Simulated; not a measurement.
Al2O3, A-La2O3 type at its r2SCAN geometry, run in a PAW code at 4 levels of theory. (Calculated; spin-unpolarised; the phase may be known or hypothetical.)

The r2SCAN input:
```yaml
crystal:
  lattice:
    - [2.8641420174, 0.0, 0.0]
    - [-1.4320710087, 2.4804197471, 0.0]
    - [0.0, 0.0, 6.8332801002]
  atoms:
    - { symbol: Al, position: [0.3333333333, 0.6666666667, 0.1993408385] }
    - { symbol: Al, position: [0.6666666667, 0.3333333333, 0.8006591615] }
    - { symbol: O, position: [0.0, 0.0, 0.0] }
    - { symbol: O, position: [0.3333333333, 0.6666666667, 0.703206647] }
    - { symbol: O, position: [0.6666666667, 0.3333333333, 0.296793353] }
kpoints:
  mp_grid: { grid: [12, 12, 4] }
  band_path:
    path:
      - [0.0, 0.0, 0.0]
      - [0.5, 0.0, 0.0]
      - [0.3333333333, 0.3333333333, 0.0]
      - [0.0, 0.0, 0.5]
      - [0.5, 0.0, 0.5]
      - [0.3333333333, 0.3333333333, 0.5]
      - [-0.072917, 0.135417, 0.005208]
    npoints: 1
hamiltonian:
  xc: r2scan
scf:
  occupations: { method: fixed }
  n_extra_bands: 5
output:
  forces: true
  stress: true
  eigenvalues: true
```

Main results, then, where recorded, the levels near the gap in eV from the Fermi energy (columns number the bands from 0), one row a point of the path (Γ, M, K, A, L, H, (-0.073, 0.135, 0.005)):
```
Crystal: 5 atoms, lattice volume = 48.545 Å³
Symmetry: 12 space group operations
Space group: P-3m1 (ITA 164)
```
```
Basis set: ecut = 500 eV, 1249 PW (Γ)
k-points: 69 of 576
SCF converged after 7 iterations
Free energy (F): -2794.191119 eV
Fermi energy:    5.716938 eV
--- Forces (eV/Å), atoms counted from 1 ---
  atom   1  Al      0.00000      0.00000    -0.00191
  atom   2  Al      0.00000      0.00000      0.00191
  atom   3  O       0.00000      0.00000      0.00000
  atom   4  O       0.00000      0.00000    -0.00083
  atom   5  O       0.00000      0.00000      0.00083
--- Stress (GPa, compression-positive) ---
        0.034769       0.000000       0.000000
        0.000000       0.034769       0.000000
        0.000000       0.000000       0.022535
  P = ⅓ Tr σ = 0.0307 GPa (0.307 kbar)
```
```tsv
band_9	band_10	band_11	band_12	band_13	band_14
-0.975	-0.975	-0.036	5.653	8.663	9.476
-1.490	-1.490	-0.784	7.901	10.137	11.019
-1.647	-0.793	-0.793	10.789	10.789	11.821
-1.083	-0.996	-0.996	6.383	8.263	9.144
-1.836	-1.429	-0.382	8.018	9.605	11.195
-1.775	-0.962	-0.962	10.851	10.851	11.861
-1.420	-1.061	0.008	6.463	9.232	9.993
```

r2SCAN gives an indirect gap of 5.65 eV, from k = (-0.073, 0.135, 0.005) to Γ; the least direct gap is 5.69 eV at Γ.

Q: In the first input these blocks are replaced (the band path and keys that only write files left aside):
```yaml
kpoints:
  mp_grid: { grid: [6, 6, 2] }
hamiltonian:
  xc: hse06
```
What comes out?

A:
```
Basis set: ecut = 420 eV, 947 PW (Γ)
k-points: 14 of 72
Exchange kernel: α = 0.2500, screened, ω = 0.2079 Å⁻¹, Wigner–Seitz truncation, v(0) = 1029.0184 eV·Å³, q-mesh 6×6×2
hybrid outer 1: dexx = +8.521e-3 eV, tail = 1.30e-5 eV
hybrid outer 2: dexx = +1.249e-7 eV, tail = 7.81e-9 eV, Δε = 1.96e-3 eV, ΔF = 7.45e-3 eV/Å
hybrid SCF converged: 2 outer / 11 inner (+3 warm-up)
Free energy (F): -2784.453363 eV
Fermi energy:    4.814076 eV
--- Forces (eV/Å), atoms counted from 1 ---
  atom   1  Al      0.00000      0.00000    -0.06613
  atom   2  Al      0.00000      0.00000      0.06613
  atom   3  O       0.00000      0.00000      0.00000
  atom   4  O       0.00000      0.00000      0.07661
  atom   5  O       0.00000      0.00000    -0.07661
--- Stress (GPa, compression-positive) ---
       -0.875144       0.000000       0.000000
        0.000000      -0.875144       0.000000
        0.000000       0.000000      -0.113912
  P = ⅓ Tr σ = -0.6214 GPa (-6.214 kbar)
```
```tsv
band_9	band_10	band_11	band_12	band_13	band_14
-0.889	-0.889	-0.006	6.627	9.646	10.534
-1.609	-1.441	-0.818	8.817	11.117	12.044
-1.625	-0.837	-0.837	11.824	11.824	12.857
-1.055	-0.909	-0.909	7.351	9.336	10.105
-1.970	-1.381	-0.399	8.934	10.578	12.214
-1.754	-1.020	-1.020	11.899	11.899	12.900
-1.368	-0.980	0.038	7.464	10.244	11.071
```
The HSE06 gap is indirect, 6.59 eV (k = (-0.073, 0.135, 0.005) to Γ), below the direct gap of 6.63 eV at Γ. The mean pressure at these positions is -0.6 GPa, compression counted positive. The stress of a hybrid is loosely converged here.

Q: Another run on the same cell gave
```
Basis set: ecut = 420 eV, 947 PW (Γ)
k-points: 14 of 72
hybrid outer 1: dexx = +2.416e-2 eV, tail = 4.63e-5 eV
hybrid outer 2: dexx = +8.667e-7 eV, tail = 3.28e-8 eV, Δε = 3.16e-3 eV, ΔF = 6.70e-3 eV/Å
hybrid SCF converged: 2 outer / 11 inner (+3 warm-up)
Free energy (F): -2785.478977 eV
Fermi energy:    3.876603 eV
--- Forces (eV/Å), atoms counted from 1 ---
  atom   1  Al      0.00000      0.00000    -0.00732
  atom   2  Al      0.00000      0.00000      0.00732
  atom   3  O       0.00000      0.00000      0.00000
  atom   4  O       0.00000      0.00000      0.22073
  atom   5  O       0.00000      0.00000    -0.22073
--- Stress (GPa, compression-positive) ---
       -3.234088       0.000000       0.000000
        0.000000      -3.234088       0.000000
        0.000000       0.000000      -1.774821
  P = ⅓ Tr σ = -2.7477 GPa (-27.477 kbar)
```
```tsv
band_9	band_10	band_11	band_12	band_13	band_14
-0.876	-0.876	-0.004	8.194	11.241	12.191
-1.670	-1.450	-0.849	10.427	12.755	13.699
-1.646	-0.869	-0.869	13.520	13.520	14.546
-1.066	-0.897	-0.897	8.934	10.944	11.717
-2.039	-1.389	-0.420	10.548	12.200	13.868
-1.778	-1.058	-1.058	13.604	13.604	14.593
-1.372	-0.969	0.040	9.049	11.852	12.745
```
Which level of theory gave it?

A: It is DDH-PBE0, judged by the exchange loop and the size of the gap (a near hybrid could fit too), on 6×6×2; the blocks that differ from the first input, but for the band path:
```yaml
crystal:
  # lattice and atoms as above
  host: atoms
kpoints:
  mp_grid: { grid: [6, 6, 2] }
hamiltonian:
  xc:
    exchange: pbe
    correlation: pbe
    exx: { coeff: inverse_dielectric }
```
With DDH-PBE0 the valence top lies at k = (-0.073, 0.135, 0.005) and the conduction bottom at Γ, 8.15 eV higher; the smallest vertical gap, at Γ, is 8.20 eV. The mean pressure at these positions is -2.7 GPa, compression counted positive. The stress of a hybrid is loosely converged here.

Q: Another run on the same cell gave
```
Basis set: ecut = 420 eV, 947 PW (Γ)
k-points: 14 of 72
hybrid outer 1: dexx = +1.108e-2 eV, tail = 1.54e-5 eV
hybrid outer 2: dexx = +2.170e-7 eV, tail = 1.02e-8 eV, Δε = 1.66e-3 eV, ΔF = 3.81e-3 eV/Å
hybrid SCF converged: 2 outer / 11 inner (+3 warm-up)
Free energy (F): -2785.061944 eV
Fermi energy:    4.414723 eV
--- Forces (eV/Å), atoms counted from 1 ---
  atom   1  Al      0.00000      0.00000    -0.04842
  atom   2  Al      0.00000      0.00000      0.04842
  atom   3  O       0.00000      0.00000      0.00000
  atom   4  O       0.00000      0.00000      0.08477
  atom   5  O       0.00000      0.00000    -0.08477
--- Stress (GPa, compression-positive) ---
       -0.874928       0.000000       0.000000
        0.000000      -0.874928       0.000000
        0.000000       0.000000      -0.126699
  P = ⅓ Tr σ = -0.6255 GPa (-6.255 kbar)
```
```tsv
band_9	band_10	band_11	band_12	band_13	band_14
-0.885	-0.885	-0.006	7.379	10.416	11.310
-1.620	-1.443	-0.824	9.591	11.896	12.823
-1.630	-0.842	-0.842	12.614	12.614	13.647
-1.066	-0.906	-0.906	8.113	10.106	10.875
-1.983	-1.383	-0.402	9.709	11.352	12.992
-1.761	-1.027	-1.027	12.690	12.690	13.691
-1.370	-0.976	0.039	8.225	11.017	11.850
```
Which level of theory gave it?

A: It is PBE0, judged by the exchange loop and the size of the gap (a near hybrid could fit too), on 6×6×2; the blocks that differ from the first input, but for the band path:
```yaml
kpoints:
  mp_grid: { grid: [6, 6, 2] }
hamiltonian:
  xc: pbe0
```
The PBE0 gap is indirect, 7.34 eV (k = (-0.073, 0.135, 0.005) to Γ), below the direct gap of 7.39 eV at Γ. The mean pressure at these positions is -0.6 GPa, compression counted positive. (The program warns that its thresholds are loose for a hybrid's stress.)

Small level splittings and stresses of the hybrids carry the error of their coarser meshes.

Totals of different functionals can't be compared.

Time and hardware: 8 timed runs behind this (inputs of 5 atoms) took 1.8 to 50 s of wall time each (median 15 s), on 2 threads of AMD EPYC 7R13 (Zen 3), plus one NVIDIA H100 GPU for 4 of the runs. For example: PBE band structure, 1.8 s on 2 threads; r2SCAN single point, 3.1 s on 2 threads; PBE0 single point, 10 s on one NVIDIA H100 GPU, with 2 threads; r2SCAN relaxation, 17 s on 2 threads; HSE06 single point, 24 s on one NVIDIA H100 GPU, with 2 threads; PBE relaxation, 50 s on 2 threads. Launch command of the longest: `dft run input.yaml --threads 2 --pin off --max-ram 28569MiB --backend cpu --events-out ev --progress --plain --runs-dir out`. Each time covers all that its run computed. The machines were shared, and the program was a development build.
